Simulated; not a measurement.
CdO built on the zincblende prototype, relaxed with r2SCAN. Space group F-43m (No. 216), cubic; a = 5.071 Å in the conventional setting, 16.30 Å³ an atom. Cd is surrounded by 4 O at 2.20 Å; O is surrounded by 4 Cd at 2.20 Å.

The axes x, y and z are those of this cell:
```xyz
2
Lattice="0.0000 2.5357 2.5357 2.5357 0.0000 2.5357 2.5357 2.5357 0.0000" Properties=species:S:1:pos:R:3 pbc="T T T"
Cd    0.0000    0.0000    0.0000
O     1.2679    1.2679    1.2679
```

Unstrained: HSE06 gives a direct gap of 0.990 eV at Γ. Meshes: HSE06 6×6×6. Strains are changes of length per length, and xy shears are angles. After each strain the atoms were relaxed again with r2SCAN within the symmetry that the strain leaves, so tilts or polar shifts that break it weren't tested; points keep the names that they have in the unstrained zone. No spin polarisation and no zero-point or thermal motion; the cell was built from a prototype and may be hypothetical.

Q: Estimate what isotropic -2.04 % on every length does to the gap.

A: HSE06: the gap goes from 0.990 to 0.990 eV (0.000 eV).

Q: Estimate what xy shear, engineering strain (angle) -1.05 % does to the gap.

A: HSE06: the gap goes from 0.990 to 0.988 eV (-0.002 eV).

Q: Estimate what uniaxial +5.67 % along z, other directions held does to the gap.

A: HSE06: the gap goes from 0.990 to 0.931 eV (-0.059 eV); with HSE06 the top three valence levels at Γ, degenerate before, become 2+1 from the top over 130 meV.

Spin-orbit coupling is left out.

The meshes of the hybrids are coarse, so their gaps aren't converged to the digits shown.

The splittings at Γ are without spin-orbit coupling, which regroups them where it is of like size or larger.

Timing: 4 timed runs behind this (HSE06 single point; inputs of 2 atoms) took 16 to 72 s of wall time each, on 2 to 4 threads (processor not recorded). Launch command of the longest: `dft run input.yaml --threads 2 --pin off --max-ram 2211MiB --backend cpu --events-out ev --progress --plain --runs-dir out`. The program was a development build.
